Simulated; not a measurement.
Computed with DFT PBE, scalar-relativistic, plane waves, PAW. Settings: cutoff 420 eV, Γ-centred meshes spaced at most about 0.3 Å⁻¹, and about 0.25 Å⁻¹ or finer for metals (2π included), Gaussian smearing. No spin polarisation in the final relaxations.

Each of these unrelaxed guesses is relaxed in cell and atoms within its symmetry. A guess keeps its type if space group and coordination stay and the shape of the cell changes little (axis ratios within about 15 %, angles within 6°); the volume may change.

1. KBe7

```
K Be
1.0
     2.78554    0.00000    0.00000
     0.00000    3.93935    0.00000
     0.00000    0.00000   11.14217
K Be
1 7
Direct
  0.00000 0.00000 0.00000
  0.50000 0.50000 0.87500
  0.00000 0.00000 0.75000
  0.50000 0.50000 0.62500
  0.00000 0.00000 0.50000
  0.50000 0.50000 0.37500
  0.00000 0.00000 0.25000
  0.50000 0.50000 0.12500
```

2. La3LuO2

```
La Lu O
1.0
     4.74145    0.00000    0.00000
    -2.37073    4.10622    0.00000
     0.00000    0.00000    7.58279
La Lu O
3 1 2
Direct
  0.00000 0.00000 0.50000
  0.66667 0.33333 0.35334
  0.33333 0.66667 0.64666
  0.00000 0.00000 0.00000
  0.66667 0.33333 0.74453
  0.33333 0.66667 0.25547
```

3. LiZnF2

```
Li Zn F
1.0
     1.34988    0.77936    5.65956
    -1.34988    0.77936    5.65956
     0.00000   -1.55871    5.65956
Li Zn F
1 1 2
Direct
  0.50000 0.50000 0.50000
  0.00000 0.00000 0.00000
  0.89812 0.89812 0.89812
  0.10188 0.10188 0.10188
```

4. CuRe

```
Cu Re
1.0
     4.29490    0.00000    0.00000
     0.00000    2.63007    0.00000
     0.00000    0.00000    4.55541
Cu Re
2 2
Cartesian
  3.2212 0.0000 1.5185
  1.0737 0.0000 3.0369
  3.2212 1.3150 3.7962
  1.0737 1.3150 0.7592
```

5. K5TaP4

```
K Ta P
1.0
     4.90813    0.00000    0.00000
    -2.45407    4.25057    0.00000
     0.00000    0.00000   15.50299
K Ta P
5 1 4
Cartesian
  0.0000 2.8337 5.0831
  2.4541 1.4169 10.4199
  0.0000 0.0000 7.7515
  0.0000 2.8337 12.5516
  2.4541 1.4169 2.9514
  0.0000 0.0000 0.0000
  0.0000 2.8337 1.9442
  2.4541 1.4169 13.5587
  0.0000 2.8337 9.4794
  2.4541 1.4169 6.0236
```

Q: Which keep their type?

A: Guesses 3 and 4 keep their type.

```tsv
guess	kept	start group	end group	V start (Å³/atom)	V end	b/a and c/a, end over start	nearest neighbours start	nearest neighbours end
1	no	Pmmm	Pmmm	15.3	11.4	0.98, 1.26	Be 12, K 12	Be 7/11/12, K 2
2	no	P-3m1	P-3m1	24.6	23.8	1.00, 2.03	La 7/12, Lu 14, O 4	La 3/6, Lu 12, O 6
3	yes	R-3m	R-3m	8.9	11.8	1.00, 0.99	F 4, Li 6, Zn 2	F 4, Li 6, Zn 2
4	yes	Pmma	Pmma	12.9	13.6	0.96, 1.01	Cu 12, Re 12	Cu 12, Re 12
5	no	P-3m1	P-3m1	32.3	31.1	1.00, 2.23	K 4/6, P 7, Ta 6	K 3/12, P 3/6, Ta 6
```

Neighbours count within 15 % of an atom's shortest distance; end groups are read at 0.02 Å (0.05 Å in metals).

These runs have no spin–orbit coupling, which can matter for Re and Ta. In LiZnF2 R-3m an odd number of electrons in the primitive cell allows no gap without spin; a larger cell or a magnetic state could open one. Cells relaxed within their symmetry can be saddle points.

In counts of neighbours, a slash parts the counts of unlike sites.

Time and hardware: 5 of the runs behind this (PBE cell relaxation; inputs of 4 to 10 atoms) took 4.4 to 7.1 min of wall time each (median 6.4 min), on one thread of various AMD EPYC, Arm Neoverse and Intel Xeon processors. Launch command: `dft run input.yaml --threads 1 --pin off --max-ram 2560MiB --backend cpu --events-out ev --progress --plain --runs-dir out`. The hosts were shared with other jobs. The program was a development build.
